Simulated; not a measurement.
Input

```yaml
crystal:
  lattice:
    - [0.0, 2.4825233809, 2.4825233809]
    - [2.4825233809, 0.0, 2.4825233809]
    - [2.4825233809, 2.4825233809, 0.0]
  atoms:
    - { symbol: Lu, position: [0.0, 0.0, 0.0] }
hamiltonian:
  xc: rpbe
  pseudopotentials:
    kind: paw
    paw:
      Lu: "pseudopotentials/Lu.paw"
basis:
  ecutwfc: 420
  fft_grid_basis: typed
kpoints:
  mp_grid: { grid: [12, 12, 12], shift: [0, 0, 0] }
magnetization:
  spin_polarized: false
scf:
  occupations: { method: fermi_dirac, width: 0.1 }
  lower_state_search: "off"
output:
  stress: true
```

Terminal output

```
Engine: dft, aarch64-unknown-linux-gnu
Pseudopotentials: kind: paw
Pseudopotential: Lu, paw, valence charge 25, recommended cutoff 420 eV (normal) 
Functional definition: RPBE
  parameter kappa = 0.804
  parameter beta = 0.06672455060314922
  exchange = rpbe_x(kappa = kappa, mu = beta*pi^2/3)
  correlation = pbe_c(beta = beta)
Crystal: 1 atoms, lattice volume = 30.599 Å³
Basis set: ecut = 420 eV, 609 PW (Γ)
Bands: 17, of which v1, the nominal top of the filled ones, is band 13 counted from 1 (12 counted from 0)
Symmetry: 48 space group operations
Space group: Fm-3m (ITA 225), of the structure as read, at distance tolerance 3.1e-5 Å
k-points: 72 of 1728
Non-local potential: Lu, projectors of the file, l = 0: 3, l = 1: 2, l = 2: 2, l = 3: 3
PAW form: soft (Blöchl's): semilocal exchange-correlation on the pseudo side does not see the compensation charge
PAW frozen core: Lu, regenerated for the run's functional, and the local potential with it (the file was generated under x = pbe(κ = 0.804, μ = 0.2195149727645171), c = pbe(β = 0.06672455060314922))
PAW one-centre angular grid: Lu, 590 points (default); XC on 64 Gauss nodes
Initial density: superposition of atomic densities (neutral atoms: chi_scale 0, normalization atom), corrected by the library's trained network
Initial wavefunctions: pseudopotential atomic-orbital guess
Functional: x = rpbe, c = pbe(β = 0.06672455060314922)
SCF iter   1: F=—  HF=-14744.726746 eV  |F-HF|=—  |Δ(HF+E_count)|=         —  Δρ=2.00e-3  dr2=7.27e-4  ethr=1.77e-3  ⟨swp⟩=5.1  Hψ=6675  notcnv=0
SCF iter   2: F=—  HF=-14744.725015 eV  |F-HF|=—  |Δ(HF+E_count)|=   1.73e-3  Δρ=1.59e-3  dr2=2.99e-4  ethr=2.91e-6  ⟨swp⟩=3.8  Hψ=3993  notcnv=0
SCF iter   3: F=—  HF=-14744.723695 eV  |F-HF|=—  |Δ(HF+E_count)|=   1.32e-3  Δρ=9.56e-4  dr2=1.23e-4  ethr=1.20e-6  ⟨swp⟩=3.2  Hψ=2617  notcnv=0
SCF iter   4: F=—  HF=-14744.723580 eV  |F-HF|=—  |Δ(HF+E_count)|=   1.15e-4  Δρ=8.14e-4  dr2=1.18e-4  ethr=4.91e-7  ⟨swp⟩=3.1  Hψ=2819  notcnv=0
SCF iter   5: F=—  HF=-14744.723733 eV  |F-HF|=—  |Δ(HF+E_count)|=   1.53e-4  Δρ=1.79e-4  dr2=5.61e-6  ethr=4.72e-7  ⟨swp⟩=2.1  Hψ=2201  notcnv=0  recentre
SCF iter   6: F=—  HF=-14744.723628 eV  |F-HF|=—  |Δ(HF+E_count)|=   1.06e-4  Δρ=8.00e-5  dr2=1.06e-6  ethr=2.24e-8  ⟨swp⟩=3.0  Hψ=2837  notcnv=0
SCF iter   7: F=—  HF=-14744.723607 eV  |F-HF|=—  |Δ(HF+E_count)|=   2.11e-5  Δρ=3.07e-5  dr2=1.97e-7  ethr=4.25e-9  ⟨swp⟩=3.1  Hψ=2861  notcnv=0
SCF iter   8: F=—  HF=-14744.723605 eV  |F-HF|=—  |Δ(HF+E_count)|=   1.83e-6  Δρ=8.04e-6  dr2=1.04e-8  ethr=4.00e-10  ⟨swp⟩=6.8  Hψ=6332  notcnv=0
SCF iter   9: F=-14744.723605 eV  HF=-14744.723605 eV  |F-HF|=2.18e-8  |Δ(HF+E_count)|=   1.27e-7  Δρ=1.44e-6  dr2=4.71e-10  ethr=4.18e-11  ⟨swp⟩=5.6  Hψ=5274  notcnv=0
SCF 1 converged in 9 iterations: F = -14744.723605 eV  dr2 = 4.71e-10
SCF converged after 9 iterations
Free energy (F): -14744.723605 eV
Harris-Foulkes:  -14744.723605 eV  (|F-HF|=2.18e-8)
Internal energy: -14744.668318 eV  (E = F + TS)
E sigma→0 (E₀):  -14744.695961 eV
Entropy (-TS):   -0.055287 eV (-55.287 meV/atom)
Fermi energy:    13.132193 eV
--- Per-component energies (eV) ---
  E_band       = -22.296570
  E_kinetic    = 416.847381
  E_local      = -6843.816250  (includes V_loc(G=0)·N_el)
  E_nonlocal   = 575.420199
  E_hartree    = 2866.524621
  E_xc         = -217.813366
  E_vxc        = -257.116097  (∫ρ·V_xc dr)
  E_paw        = -7386.346611  (= ΣΔE_a)
  E_vpaw       = 353.319433  (= ΣTr[D̂ρ^β])
  E_aug_tail   = 0.000038  (compensation charges beyond the density's cutoff)
  E_ewald      = -4155.322674
  E_core_change = -0.161657  (= ΣΔE_core)
  E_smearing   = -0.055287  (= −TS)
  E_closure    = 0.000000  (closes the sum)
  Σ components = -14744.723605   (vs F -14744.723605, Δ=0.00e0)
--- Stress (GPa, compression-positive) ---
        0.040205       0.000000      -0.000000
        0.000000       0.040205       0.000000
        0.000000      -0.000000       0.040205
  P = ⅓ Tr σ = 0.0402 GPa (0.402 kbar)
```

Time and hardware: the RPBE equation of state behind this took 1.2 s (wall time) on 2 threads (processor not recorded). The program was a development build.
